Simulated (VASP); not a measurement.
# Hf4O7 (P-43m) in VASP: relaxation of cell and atoms with PBE

Aim: the relaxation of cell and atoms of Hf4O7 with PBE.

All numbers are computed with VASP 6.6.1; they aren't measurements. Logs are shortened: lines on timing, memory, paths and dates and some standing lists are left out, and cuts for length are marked.

## (1) Starting point

The structure is cubic, space group P-43m (No. 215). The conventional cell has a = 5.080 Å, b = 5.080 Å, c = 5.080 Å, α = 90.00°, β = 90.00°, γ = 90.00°. Hf (site symmetry 3m) is surrounded by 7 O at 2.20 Å. Around O (site symmetry -42m) lie 4 Hf at 2.20 Å. O (site symmetry -42m) is surrounded by 4 Hf at 2.20 Å. O (site symmetry -43m) is surrounded by 4 Hf at 2.20 Å.

The cell was built by a generator and needn't be a form met in nature.

## (2) Relaxation of cell and atoms, PBE

Input file INCAR:

```
SYSTEM = Hf4O7
PREC     = Accurate       ! precision mode
ENCUT    = 600            ! plane-wave cutoff, eV
EDIFF    = 1E-7           ! SCF threshold, eV
ISMEAR   = 0              ! smearing method
SIGMA    = 0.05           ! smearing width, eV
LREAL    = .FALSE.        ! projectors in reciprocal space
LASPH    = .TRUE.         ! aspherical terms in the spheres
NELM     = 100            ! most SCF steps
ALGO     = Fast           ! electronic algorithm
ISIF     = 3              ! what is computed and relaxed
LWAVE    = .FALSE.        ! write WAVECAR
LCHARG   = .FALSE.        ! write CHGCAR
GGA      = PE             ! functional
IBRION   = 2              ! ionic algorithm
NSW      = 40             ! ionic steps
EDIFFG   = -0.005         ! ionic threshold
```

Input file KPOINTS:

```
Automatic mesh
0
G
  4 4 4
  0 0 0
```

Input file POSCAR:

```
Hf4O7
1.0
    5.0800000000      0.0000000000      0.0000000000
    0.0000000000      5.0800000000      0.0000000000
    0.0000000000      0.0000000000      5.0800000000
Hf O
4 7
Direct
    0.0000000000      0.0000000000      0.0000000000
    0.0000000000      0.5000000000      0.5000000000
    0.5000000000      0.0000000000      0.5000000000
    0.5000000000      0.5000000000      0.0000000000
    0.2500000000      0.2500000000      0.7500000000
    0.2500000000      0.7500000000      0.2500000000
    0.2500000000      0.7500000000      0.7500000000
    0.7500000000      0.2500000000      0.2500000000
    0.7500000000      0.2500000000      0.7500000000
    0.7500000000      0.7500000000      0.2500000000
    0.7500000000      0.7500000000      0.7500000000
```

Potentials or basis: VASP PAW PBE potentials, release 64 (Hf_pv, O).

Run with:

```sh
$ cat potpaw_PBE.64/Hf_pv/POTCAR potpaw_PBE.64/O/POTCAR > POTCAR
$ mpirun -np 1 vasp_std > vasp.out
```

OUTCAR:

```text
SYSTEM = Hf4O7
   PREC = Accurate
   ENCUT = 600
   EDIFF = 1E-7
   ISMEAR = 0
   LREAL = .FALSE.
   LASPH = .TRUE.
   NELM = 100
   ISIF = 3
   GGA = PE
   IBRION = 2
   NSW = 40
   EDIFFG = -0.005

 ion  position               nearest neighbor table
   1  0.000  0.000  0.000-   5 2.20   6 2.20   7 2.20   8 2.20   9 2.20  10 2.20  11 2.20   3 3.59
                             4 3.59   2 3.59   2 3.59   3 3.59   2 3.59   4 3.59   2 3.59   3 3.59
   2  0.000  0.500  0.500-   5 2.20   6 2.20   7 2.20   8 2.20   9 2.20  10 2.20  11 2.20   3 3.59
                             4 3.59   1 3.59   1 3.59   4 3.59   1 3.59   3 3.59   1 3.59   3 3.59
   3  0.500  0.000  0.500-   5 2.20   6 2.20   7 2.20   8 2.20   9 2.20  10 2.20  11 2.20   2 3.59
                             4 3.59   1 3.59   1 3.59   4 3.59   2 3.59   4 3.59   4 3.59   1 3.59
   4  0.500  0.500  0.000-   5 2.20   6 2.20   7 2.20   8 2.20   9 2.20  10 2.20  11 2.20   2 3.59
                             3 3.59   1 3.59   2 3.59   3 3.59   1 3.59   3 3.59   3 3.59   1 3.59
   5  0.250  0.250  0.750-   1 2.20   2 2.20   3 2.20   4 2.20
   6  0.250  0.750  0.250-   1 2.20   2 2.20   3 2.20   4 2.20
   7  0.250  0.750  0.750-   1 2.20   2 2.20   3 2.20   4 2.20
   8  0.750  0.250  0.250-   1 2.20   2 2.20   3 2.20   4 2.20
   9  0.750  0.250  0.750-   1 2.20   2 2.20   3 2.20   4 2.20
  10  0.750  0.750  0.250-   1 2.20   2 2.20   3 2.20   4 2.20
  11  0.750  0.750  0.750-   1 2.20   2 2.20   3 2.20   4 2.20

  LATTYP: Found a simple cubic cell.
 ALAT       =     5.0800000000

  Lattice vectors:

 A1 = (   5.0800000000,   0.0000000000,   0.0000000000)
 A2 = (   0.0000000000,   5.0800000000,   0.0000000000)
 A3 = (   0.0000000000,   0.0000000000,   5.0800000000)

Analysis of symmetry for initial positions (statically):
=====================================================================
 Subroutine PRICEL returns:
 Original cell was already a primitive cell.

 Routine SETGRP: Setting up the symmetry group for a
 simple cubic supercell.

 Subroutine GETGRP returns: Found 24 space group operations
 (whereof  6 operations were pure point group operations)
 out of a pool of 48 trial point group operations.

The static configuration has the point symmetry C_3v.
 The point group associated with its full space group is T_d .

Analysis of symmetry for dynamics (positions and initial velocities):
=====================================================================
 Subroutine PRICEL returns:
 Original cell was already a primitive cell.

 Routine SETGRP: Setting up the symmetry group for a
 simple cubic supercell.

 Subroutine GETGRP returns: Found 24 space group operations
 (whereof  6 operations were pure point group operations)
 out of a pool of 48 trial point group operations.

The dynamic configuration has the point symmetry C_3v.
 The point group associated with its full space group is T_d .

 Subroutine INISYM returns: Found 24 space group operations
 (whereof  6 operations are pure point group operations),
 and found     1 'primitive' translations

----------------------------------------------------------------------------------------

                                     Primitive cell

  volume of cell :     131.0965

  direct lattice vectors                    reciprocal lattice vectors
     5.080000000  0.000000000  0.000000000     0.196850394  0.000000000  0.000000000
     0.000000000  5.080000000  0.000000000     0.000000000  0.196850394  0.000000000
     0.000000000  0.000000000  5.080000000     0.000000000  0.000000000  0.196850394

  length of vectors
     5.080000000  5.080000000  5.080000000     0.196850394  0.196850394  0.196850394

  position of ions in fractional coordinates (direct lattice)
     0.000000000  0.000000000  0.000000000
     0.000000000  0.500000000  0.500000000
     0.500000000  0.000000000  0.500000000
     0.500000000  0.500000000  0.000000000
     0.250000000  0.250000000  0.750000000
     0.250000000  0.750000000  0.250000000
     0.250000000  0.750000000  0.750000000
     0.750000000  0.250000000  0.250000000
     0.750000000  0.250000000  0.750000000
     0.750000000  0.750000000  0.250000000
     0.750000000  0.750000000  0.750000000

  ion indices of the primitive-cell ions
   primitive index   ion index
                 1           1
                 2           2
                 3           3
                 4           4
                 5           5
                 6           6
                 7           7
                 8           8
                 9           9
                10          10
                11          11

----------------------------------------------------------------------------------------

 KPOINTS: Automatic mesh

Automatic generation of k-mesh.
 Grid dimensions read from file:
 generate k-points for:    4    4    4

 Generating k-lattice:

  Cartesian coordinates                     Fractional coordinates (reciprocal lattice)
     0.049212598  0.000000000  0.000000000     0.250000000  0.000000000  0.000000000
     0.000000000  0.049212598  0.000000000     0.000000000  0.250000000  0.000000000
     0.000000000  0.000000000  0.049212598     0.000000000  0.000000000  0.250000000

  Length of vectors
     0.049212598  0.049212598  0.049212598

  Shift w.r.t. Gamma in fractional coordinates (k-lattice)
     0.000000000  0.000000000  0.000000000

 Subroutine IBZKPT returns following result:
 ===========================================

 Found     10 irreducible k-points:

 Following reciprocal coordinates:
            Coordinates               Weight
  0.000000  0.000000  0.000000      1.000000
  0.250000  0.000000  0.000000      6.000000
  0.500000  0.000000  0.000000      3.000000
  0.250000  0.250000  0.000000     12.000000
  0.500000  0.250000  0.000000     12.000000
  0.500000  0.500000  0.000000      3.000000
  0.250000  0.250000  0.250000      8.000000
  0.500000  0.250000  0.250000     12.000000
  0.500000  0.500000  0.250000      6.000000
  0.500000  0.500000  0.500000      1.000000
   k-points           NKPTS =     10   k-points in BZ     NKDIM =     10   number of bands    NBANDS=     49
   number of dos      NEDOS =    301   number of ions     NIONS =     11
   total plane-waves  NPLWV =  74088
   dimension x,y,z NGX =    42 NGY =   42 NGZ =   42
   dimension x,y,z NGXF=    84 NGYF=   84 NGZF=   84
   ions per type =               4   7
   NGX,Y,Z   is equivalent  to a cutoff of  13.74, 13.74, 13.74 a.u.
   NGXF,Y,Z  is equivalent  to a cutoff of  27.49, 27.49, 27.49 a.u.
 SYSTEM =  Hf4O7
   PREC   = accura    normal or accurate (medium, high low for compatibility)
   ISTART =      0    job   : 0-new  1-cont  2-samecut
   ICHARG =      2    charge: 1-file 2-atom 10-const
   ISPIN  =      1    spin polarized calculation?
   LNONCOLLINEAR =      F non collinear calculations
   LSORBIT =      F    spin-orbit coupling
   LASPH  =      T    aspherical Exc in radial PAW
   ENCUT  =  600.0 eV  44.10 Ry    6.64 a.u.  10.15 10.15 10.15*2*pi/ulx,y,z
   NELM   =    100;   NELMIN=  2; NELMDL= -5     # of ELM steps
   EDIFF  = 0.1E-06   stopping-criterion for ELM
   LREAL  =      F    real-space projection
   EDIFFG = -.5E-02   stopping-criterion for IOM
   NSW    =     40    number of steps for IOM
   IBRION =      2    ionic relax: 0-MD 1-quasi-New 2-CG
   NFREE  =      1    steps in history (QN), initial steepest desc. (CG)
   ISIF   =      3    stress and relaxation
   ISYM   =      2    0-nonsym 1-usesym 2-fastsym
   POTIM  = 0.5000    time-step for ionic-motion
   TEBEG  =    0.0;   TEEND  =   0.0 temperature during run
   PSTRESS=    0.0 pullay stress
   NELECT =      82.0000    total number of electrons
   NUPDOWN=      -1.0000    fix difference up-down
   EMIN   =  10.00;   EMAX   =-10.00  energy-range for DOS
   EFERMI =   0.00;   METHOD = LEGACY
   ISMEAR =     0;   SIGMA  =   0.05  broadening in eV -4-tet -1-fermi 0-gaus
   EFERMI_NEDOS =   21; number of points for ismear=-14 and -15
   IALGO  =     68    algorithm
   IMIX   =      4    mixing-type and parameters
     AMIX     =   0.40;   BMIX     =  1.00
     AMIX_MAG =   1.60;   BMIX_MAG =  1.00
  volume/ion in A,a.u.               =      11.92        80.43
  Fermi-wavevector in a.u.,A,eV,Ry     =   1.400068  2.645745 26.670002  1.960190
  Thomas-Fermi vector in A             =   2.523065
   LORBIT       =      0    0 simple, 1 ext, 2 COOP (PROOUT), +10 PAW based schemes
   GGA     = PE    functional components
   LHFCALC =     F    Hartree Fock is set to
   AEXX    =    0.0000 exact exchange contribution
   IVDW    =     0    specifies the selected vdW correction
   LEPSILON=     F    determine dielectric tensor
   LRPA    =     F    only Hartree local field effects (RPA)
 conjugate gradient relaxation of ions
 non-spin polarized calculation
 RMM-DIIS sequential band-by-band and
 Gauss-broadening in eV      SIGMA  =   0.05
  energy-cutoff  :      600.00
  volume of cell :      131.10
 maximum number of plane-waves:      4416
 NGX is ok and might be reduce to    42
   NGX = 21   NGY = 21   NGZ = 21

--------------------------------------- Ionic step        1  -------------------------------------------

 number of electron      81.9999973 magnetization

 Free energy of the ion-electron system (eV)
  ---------------------------------------------------
  ext. energy  EPLUGINS =         0.00000000
  ---------------------------------------------------
  free energy    TOTEN  =      -109.87470831 eV

  energy without entropy =     -109.87470831  energy(sigma->0) =     -109.87470831

------------------------ aborting loop because EDIFF is reached ----------------------------------------

  FORCE on cell =-STRESS in cart. coord.  units (eV):
  Direction    XX          YY          ZZ          XY          YZ          ZX
  --------------------------------------------------------------------------------------
  -------------------------------------------------------------------------------------
  Total       -3.2119637     -3.2119637     -3.2119637     -0.0000000     -0.0000000     -0.0000000
  in kB      -39.2545567    -39.2545567    -39.2545567     -0.0000000     -0.0000000     -0.0000000
  external PRESSURE =     -39.2545567 kB  Pullay stress =       0.0000000 kB
[... 210 lines left out ...]
  energy  without entropy=     -109.9038847722  energy(sigma->0) =     -109.90388477

--------------------------------------- Ionic step        6  -------------------------------------------

 number of electron      81.9999991 magnetization

 Free energy of the ion-electron system (eV)
  ---------------------------------------------------
  ext. energy  EPLUGINS =         0.00000000
  ---------------------------------------------------
  free energy    TOTEN  =      -109.90389682 eV

  energy without entropy =     -109.90389682  energy(sigma->0) =     -109.90389682

 E-fermi :   7.1645     XC(G=0): -11.6356

 val. band max:        6.8729327624   @ k =   0.5000   0.5000   0.5000
 cond. band min:       7.5726005974   @ k =   0.0000   0.0000   0.0000
 fundamental gap:      0.6996678350
 Fermi energy:         7.1644995650

 k-point     1 :       0.0000    0.0000    0.0000
  band No.  band energies     occupation
      1     -26.1639      2.00000
      2     -26.1639      2.00000
      3     -25.9838      2.00000
      4     -25.8071      2.00000
      5     -25.8071      2.00000
      6     -25.8071      2.00000
[... 547 lines left out ...]
  FREE ENERGIE OF THE ION-ELECTRON SYSTEM (eV)
  ---------------------------------------------------
  free  energy   TOTEN  =      -109.9038968193 eV

  energy  without entropy=     -109.9038968193  energy(sigma->0) =     -109.90389682

 reached required accuracy - stopping structural energy minimisation
```

Wall time 12 min (1 thread of AMD EPYC 7R43 (Zen 3), shared host); peak memory 0.27 GiB.

What came out:

| Property | Result |
| --- | --- |
| Free energy | -109.9039 eV |
| Relaxed volume | 11.72 Å³/atom |
| Relaxed cell | a = 5.051 Å, b = 5.051 Å, c = 5.051 Å, α = 90.00°, β = 90.00°, γ = 90.00° |
| Space group after relaxing (to 0.05 Å) | P-43m (No. 215) |
| Energy gained by relaxing | 2.7 meV/atom |
| Ionic steps | 6 |
| Pressure after relaxing | 0.0 GPa |
| Band gap on the k mesh | 0.70 eV, indirect (least direct gap 1.30 eV) |

The path:
```csv
step,energy change (eV),largest force (eV/Å),pressure (GPa),volume (Å³)
1,0.0000,0.2048,-3.93,131.10
2,0.0389,0.3828,6.42,125.63
3,-0.0292,0.0171,-0.05,128.90
4,-0.0292,0.0218,0.04,128.85
5,-0.0292,0.0111,-0.07,128.90
6,-0.0292,0.0025,-0.03,128.88
```

Final structure:
```
CELL_PARAMETERS angstrom
5.05118 0.00000 0.00000
0.00000 5.05118 0.00000
0.00000 0.00000 5.05118
ATOMIC_POSITIONS crystal
Hf 0.99962 0.99962 0.99962
Hf 0.99962 0.50038 0.50038
Hf 0.50038 0.99962 0.50038
Hf 0.50038 0.50038 0.99962
O 0.25000 0.25000 0.75000
O 0.25000 0.75000 0.25000
O 0.25000 0.75000 0.75000
O 0.75000 0.25000 0.25000
O 0.75000 0.25000 0.75000
O 0.75000 0.75000 0.25000
O 0.75000 0.75000 0.75000
```

Levels at points of the mesh, in eV from the valence-band top:
| k point | band 39 | band 40 | band 41 | band 42 | band 43 | band 44 |
| --- | --- | --- | --- | --- | --- | --- |
| (0.00, 0.00, 0.00) | -3.31 | -3.31 | -1.96 | 0.70 | 0.70 | 0.70 |
| (0.50, 0.00, 0.00) | -3.42 | -3.42 | -0.99 | 0.75 | 1.40 | 1.40 |
| (0.50, 0.50, 0.00) | -3.88 | -3.73 | -0.34 | 0.96 | 0.96 | 1.20 |
| (0.50, 0.50, 0.50) | -4.88 | -4.88 | 0.00 | 1.50 | 1.50 | 1.50 |

Caveat: spin-orbit coupling is left out, which moves the levels of the heavy elements. Expect the measured gap to be larger: semilocal functionals such as PBE lack the derivative discontinuity.
